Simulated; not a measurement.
# Structure search: one Sn6Ge candidate

These are results of DFT PBE, scalar-relativistic, plane waves, PAW, not measurements. Cutoff 420 eV, Gaussian smearing, Γ-centred meshes. Cell and atoms relax first on a coarse mesh, the cell is then made exact in the group found at 0.06 to 0.08 Å, and last on a converged mesh; the steps can't lower the symmetry of their start. No spin polarisation.

The cell of Sn6Ge is invented: random cell by space group and Wyckoff sites (P4/mmm, No. 123). Its size is a rough estimate.

Space group P4/mmm (No. 123). a = 5.149 Å, b = 5.149 Å, c = 6.971 Å, α = 90.00°, β = 90.00°, γ = 90.00°
```json
{"atom": "Sn", "site": "4i", "symmetry": "2mm.", "x": "0.0000", "y": "0.5000", "z": "0.8053"}
{"atom": "Sn", "site": "1d", "symmetry": "4/mmm", "x": "0.5000", "y": "0.5000", "z": "0.5000"}
{"atom": "Sn", "site": "1b", "symmetry": "4/mmm", "x": "0.0000", "y": "0.0000", "z": "0.5000"}
{"atom": "Ge", "site": "1a", "symmetry": "4/mmm", "x": "0.0000", "y": "0.0000", "z": "0.0000"}
```

Formation energies are uncorrected and refer to the elements' standard structures at the same level. The references include grey tin.

**Question.** Where does the relaxation end?

**Answer.** The symmetry stays P4/mmm (No. 123). The volume per atom grows by 6.1 %, from 26.4 to 28.0 Å³. The shortest distance goes from 2.71 Å (Sn–Sn) to 3.03 Å (Sn–Ge). The ratio c/a of the conventional cell changes by a factor of 1.37. Conventional cell: a = 4.729 Å, c = 8.772 Å. Sn on a site of symmetry 2mm has 2 Ge at 3.03 Å, 8 Sn at 3.34–3.44 Å and 1 Sn at 3.79 Å; Sn on a site of symmetry 4/mmm is surrounded by 12 Sn at 3.34–3.44 Å; around Sn on a second site of symmetry 4/mmm lie 12 Sn at 3.34–3.44 Å; Ge is surrounded by 8 Sn at 3.03 Å.

```xyz
7
Lattice="4.7287 0.0000 0.0000 0.0000 4.7287 0.0000 0.0000 0.0000 8.7724" Properties=species:S:1:pos:R:3 pbc="T T T"
Sn    0.0000    2.3644    6.8798
Sn    2.3644    0.0000    6.8798
Sn    0.0000    2.3644    1.8926
Sn    2.3644    0.0000    1.8926
Sn    2.3644    2.3644    4.3862
Sn    0.0000    0.0000    4.3862
Ge    0.0000    0.0000    0.0000
```

**Question.** Give its energy and gap.

**Answer.**

- Formation energy: +0.11 eV/atom
- Gap on the 8×8×4 mesh of the 7-atom cell: 0 eV (a metal)

It can't be a ground state, since the elements alone are lower.

The last run used Gaussian smearing of 0.10 eV. A structure relaxed within its symmetry needn't be a true minimum. Another cell of the same search, in R-3, lies 92 meV/atom lower, so this cell isn't the stable form at this level.

Run times: 4 of the runs behind this (PBE cell relaxation; inputs of 7 to 14 atoms) took 29 s to 6.8 min of wall time each, on 1 to 4 threads of Arm Neoverse V2. Launch command of the longest: `dft run input.yaml --threads 1 --pin off --max-ram 2560MiB --backend cpu --events-out ev --progress --plain --runs-dir out`. The hosts were shared with other jobs. The program was a development build.
